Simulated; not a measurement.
Input

```yaml
crystal:
  lattice:
    - [-2.8282901801, 2.828775129, 1.541789914]
    - [2.828775129, -2.8282901801, 1.541789914]
    - [2.827849602, 2.827849602, -1.5409017291]
  atoms:
    - { symbol: Zr, position: [0.9999924481, 7.5519e-06, 1.0] }
    - { symbol: Zr, position: [0.7500075519, 0.2499924481, 0.5] }
hamiltonian:
  xc: blyp
  pseudopotentials:
    kind: paw
    paw:
      Zr: "pseudopotentials/Zr.paw"
basis:
  ecutwfc: 420
  fft_grid_basis: typed
kpoints:
  mp_grid: { grid: [19, 19, 13], shift: [0, 0, 0] }
magnetization:
  spin_polarized: false
scf:
  occupations: { method: fermi_dirac, width: 0.1 }
```

and its output:

```
Engine: dft, aarch64-unknown-linux-gnu
Pseudopotentials: kind: paw
Pseudopotential: Zr, paw, valence charge 12, recommended cutoff 420 eV (normal) 
Functional definition: BLYP
  parameter beta = 0.0042
  parameter a = 0.04918
  parameter b = 0.132
  parameter c = 0.2533
  parameter d = 0.349
  exchange = b88_x(beta = beta)
  correlation = lyp_c(a = a, b = b, c = c, d = d)
Crystal: 2 atoms, lattice volume = 49.333 Å³
Basis set: ecut = 420 eV, 973 PW (Γ), exchange–correlation on 60×60×60 points (8 copies of the dense FFT grid, shifted against one another)
Bands: 16, of which v1, the nominal top of the filled ones, is band 12 counted from 1 (11 counted from 0)
Symmetry: 4 space group operations
Space group: C2/c (ITA 15), of the structure as read, at distance tolerance 3.7e-5 Å
k-points: 1240 of 4693
Non-local potential: Zr, projectors of the file, l = 0: 3, l = 1: 2, l = 2: 2, l = 3: 2
PAW form: soft (Blöchl's): semilocal exchange-correlation on the pseudo side does not see the compensation charge
PAW frozen core: Zr, regenerated for the run's functional, and the local potential with it (the file was generated under x = pbe(κ = 0.804, μ = 0.2195149727645171), c = pbe(β = 0.06672455060314922))
PAW one-centre angular grid: Zr, 590 points (default); XC on 64 Gauss nodes
Initial density: superposition of atomic densities (neutral atoms: chi_scale 0, normalization atom), corrected by the library's trained network
Initial wavefunctions: pseudopotential atomic-orbital guess
Functional: x = b88, c = lyp
SCF iter   1: F=—  HF=-8392.206533 eV  |F-HF|=—  |Δ(HF+E_count)|=         —  Δρ=8.39e-3  dr2=5.36e-2  ethr=1.77e-3  ⟨swp⟩=4.9  Hψ=84167  notcnv=0
SCF iter   2: F=—  HF=-8392.195848 eV  |F-HF|=—  |Δ(HF+E_count)|=   1.07e-2  Δρ=4.91e-3  dr2=1.89e-2  ethr=2.23e-4  ⟨swp⟩=1.0  Hψ=29760  notcnv=0
SCF iter   3: F=—  HF=-8392.192222 eV  |F-HF|=—  |Δ(HF+E_count)|=   3.63e-3  Δρ=1.01e-3  dr2=4.04e-4  ethr=7.88e-5  ⟨swp⟩=3.0  Hψ=38770  notcnv=0
SCF iter   4: F=—  HF=-8392.192321 eV  |F-HF|=—  |Δ(HF+E_count)|=   9.89e-5  Δρ=2.30e-4  dr2=2.19e-5  ethr=1.68e-6  ⟨swp⟩=2.8  Hψ=35889  notcnv=0
SCF iter   5: F=—  HF=-8392.192326 eV  |F-HF|=—  |Δ(HF+E_count)|=   4.83e-6  Δρ=6.15e-5  dr2=1.63e-6  ethr=9.13e-8  ⟨swp⟩=2.9  Hψ=33600  notcnv=0
SCF iter   6: F=-8392.192328 eV  HF=-8392.192328 eV  |F-HF|=6.00e-8  |Δ(HF+E_count)|=   1.86e-6  Δρ=1.27e-5  dr2=5.92e-8  ethr=4.17e-10  ⟨swp⟩=1.9  Hψ=51797  notcnv=0
SCF 1 converged in 6 iterations: F = -8392.192328 eV  dr2 = 5.92e-8
SCF converged after 6 iterations
Free energy (F): -8392.192328 eV
Harris-Foulkes:  -8392.192328 eV  (|F-HF|=6.00e-8)
Internal energy: -8392.085176 eV  (E = F + TS)
E sigma→0 (E₀):  -8392.138752 eV
Entropy (-TS):   -0.107152 eV (-53.576 meV/atom)
Fermi energy:    13.186189 eV
--- Per-component energies (eV) ---
  E_band       = -206.705161
  E_kinetic    = 666.547369
  E_local      = -1357.242971  (includes V_loc(G=0)·N_el)
  E_nonlocal   = 163.949474
  E_hartree    = 427.583267
  E_xc         = -316.890125
  E_vxc        = -373.378599  (∫ρ·V_xc dr)
  E_paw        = -5940.188576  (= ΣΔE_a)
  E_vpaw       = -161.750727  (= ΣTr[D̂ρ^β])
  E_aug_tail   = 0.000055  (compensation charges beyond the density's cutoff)
  E_ewald      = -2036.005464
  E_core_change = 0.161795  (= ΣΔE_core)
  E_smearing   = -0.107152  (= −TS)
  E_closure    = 0.000000  (closes the sum)
  Σ components = -8392.192328   (vs F -8392.192328, Δ=0.00e0)
```

Run time: the run behind this (2 atoms in its input) needed 20 s of wall time on 2 threads of Arm Neoverse V1. The host was shared, so the time is rough. The program was a development build.
